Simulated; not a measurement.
An input:

```yaml
crystal:
  lattice:
    - [-1.5987638107, 1.5987638107, 1.5987638107]
    - [1.5987638107, -1.5987638107, 1.5987638107]
    - [1.5987638107, 1.5987638107, -1.5987638107]
  atoms:
    - { symbol: W, position: [0.0, 0.0, 0.0] }
hamiltonian:
  xc: rpbe
  pseudopotentials:
    kind: paw_fr
    paw:
      W: "pseudopotentials/W.paw"
basis:
  ecutwfc: 420
  fft_grid_basis: typed
kpoints:
  mp_grid: { grid: [14, 14, 14], shift: [0, 0, 0] }
magnetization:
  noncollinear: true
  spin_orbit: true
scf:
  occupations: { method: fermi_dirac, width: 0.1 }
```

Terminal output

```
Engine: dft, x86_64-unknown-linux-gnu
Pseudopotentials: kind: paw_fr
Pseudopotential: W, paw_fr, valence charge 14, recommended cutoff 420 eV (normal) 
Functional definition: RPBE
  parameter kappa = 0.804
  parameter beta = 0.06672455060314922
  exchange = rpbe_x(kappa = kappa, mu = beta*pi^2/3)
  correlation = pbe_c(beta = beta)
non-collinear run that drives no moment, with spin-orbit: no starting moment large enough to seed its density (crystal.atoms[].spin), no starting occupations that ask for one, no magnetisation constraint and no magnetic field, so the semilocal B_xc is pinned to zero
Crystal: 1 atoms, lattice volume = 16.346 Å³
Basis set: ecut = 420 eV, 321 PW (Γ)
Bands: 22, of which v1, the nominal top of the filled ones, is band 14 counted from 1 (13 counted from 0)
Symmetry: 48 space group operations + 48 with time reversal
Magnetic group: BNS 229.141 (UNI 1643), of the structure as read, at distance tolerance 2.5e-5 Å
k-points: 104 of 2744
Projection manifold: j_resolved (fully-relativistic pseudo-atomic orbitals)
Non-local potential: W, projectors of the file, l = 0: 3, l = 1: 4, l = 2: 4, l = 3: 2
PAW form: soft (Blöchl's): semilocal exchange-correlation on the pseudo side does not see the compensation charge
PAW frozen core: W, regenerated for the run's functional, and the local potential with it (the file was generated under x = pbe(κ = 0.804, μ = 0.2195149727645171), c = pbe(β = 0.06672455060314922))
PAW one-centre angular grid: W, 590 points (default); XC on 64 Gauss nodes
Initial density: superposition of atomic densities (chi_scale 0.1, normalization cell)
Initial wavefunctions: pseudopotential atomic-orbital guess
Functional: x = rpbe, c = pbe(β = 0.06672455060314922)
SCF iter   1: F=—  HF=-10422.349962 eV  |F-HF|=—  |Δ(HF+E_count)|=         —  Δρ=6.21e-2  dr2=5.22e-1  dr2_m=0.00e0 (ungated)  ethr=3.10e-3  |M|=0.00e0 ∫|m|=0.00e0 μB  |m|>n=0.0e0 m-floor=0.0e0 τ_xc=0.0e0  β_m=0.30  ⟨swp⟩=6.3  Hψ=5996  notcnv=0  defer=2
SCF iter   2: F=—  HF=-10422.217893 eV  |F-HF|=—  |Δ(HF+E_count)|=   1.32e-1  Δρ=3.81e-2  dr2=1.56e-1  dr2_m=0.00e0 (ungated)  ethr=3.10e-3  |M|=0.00e0 ∫|m|=0.00e0 μB  |m|>n=0.0e0 m-floor=0.0e0 τ_xc=0.0e0  β_m=0.48  ⟨swp⟩=2.1  Hψ=1888  notcnv=0  defer=172
SCF iter   3: F=—  HF=-10422.185053 eV  |F-HF|=—  |Δ(HF+E_count)|=   3.28e-2  Δρ=9.59e-3  dr2=4.79e-3  dr2_m=0.00e0 (ungated)  ethr=1.11e-3  |M|=0.00e0 ∫|m|=0.00e0 μB  |m|>n=0.0e0 m-floor=0.0e0 τ_xc=0.0e0  β_m=0.69  ⟨swp⟩=2.8  Hψ=1971  notcnv=0  defer=172
SCF iter   4: F=—  HF=-10422.185958 eV  |F-HF|=—  |Δ(HF+E_count)|=   9.05e-4  Δρ=9.09e-4  dr2=1.44e-4  dr2_m=0.00e0 (ungated)  ethr=3.42e-5  |M|=0.00e0 ∫|m|=0.00e0 μB  |m|>n=0.0e0 m-floor=0.0e0 τ_xc=0.0e0  β_m=0.70  ⟨swp⟩=2.2  Hψ=1851  notcnv=0  defer=172
SCF iter   5: F=—  HF=-10422.185902 eV  |F-HF|=—  |Δ(HF+E_count)|=   5.52e-5  Δρ=8.49e-5  dr2=2.06e-7  dr2_m=0.00e0 (ungated)  ethr=1.03e-6  |M|=0.00e0 ∫|m|=0.00e0 μB  |m|>n=0.0e0 m-floor=0.0e0 τ_xc=0.0e0  β_m=0.84  ⟨swp⟩=2.0  Hψ=1635  notcnv=0  defer=172
SCF iter   6: F=—  HF=-10422.185901 eV  |F-HF|=—  |Δ(HF+E_count)|=   1.39e-6  Δρ=6.21e-6  dr2=5.47e-9  dr2_m=0.00e0 (ungated)  ethr=7.14e-10  |M|=0.00e0 ∫|m|=0.00e0 μB  |m|>n=0.0e0 m-floor=0.0e0 τ_xc=0.0e0  β_m=0.82  ⟨swp⟩=2.5  Hψ=2392  notcnv=0
SCF iter   7: F=-10422.185901 eV  HF=-10422.185901 eV  |F-HF|=3.64e-12  |Δ(HF+E_count)|=   1.21e-9  Δρ=7.45e-7  dr2=5.19e-11  dr2_m=0.00e0 (ungated)  ethr=3.90e-11  |M|=0.00e0 ∫|m|=0.00e0 μB  |m|>n=0.0e0 m-floor=0.0e0 τ_xc=0.0e0  ⟨swp⟩=1.0  Hψ=3223  notcnv=0
SCF 1 converged in 7 iterations: F = -10422.185901 eV  dr2 = 5.19e-11
SCF converged after 7 iterations
Magnetization: |M| = 0.0000 μB,  M = (+0.0000, +0.0000, +0.0000) μB
Absolute magnetization: 0.0000 μB (∫|m|)
  site 0: m = (+0.0000, +0.0000, +0.0000) μB, |m| = 0.0000 μB  (R = 1.14 Å)
Free energy (F): -10422.185901 eV
Harris-Foulkes:  -10422.185901 eV  (|F-HF|=3.64e-12)
Internal energy: -10422.169532 eV  (E = F + TS)
E sigma→0 (E₀):  -10422.177717 eV
Entropy (-TS):   -0.016369 eV (-16.369 meV/atom)
Fermi energy:    21.942639 eV
--- Per-component energies (eV) ---
  E_band       = -93.810138
  E_kinetic    = 448.839919
  E_local      = -618.445387  (includes V_loc(G=0)·N_el)
  E_nonlocal   = -5.342186
  E_hartree    = 221.019565
  E_xc         = -266.663912
  E_vxc        = -238.142214  (∫ρ·V_xc dr)
  E_paw        = -8595.454832  (= ΣΔE_a)
  E_vpaw       = -122.759510  (= ΣTr[D̂ρ^β])
  E_aug_tail   = -0.000061  (compensation charges beyond the density's cutoff)
  E_ewald      = -1606.103344
  E_core_change = -0.019295  (= ΣΔE_core)
  E_smearing   = -0.016369  (= −TS)
  E_closure    = 0.000000  (closes the sum)
  Σ components = -10422.185901   (vs F -10422.185901, Δ=0.00e0)
```

Cost: a run of the calculation behind this took 0.8 s of wall time on 4 threads (processor not recorded). The program was a development build.
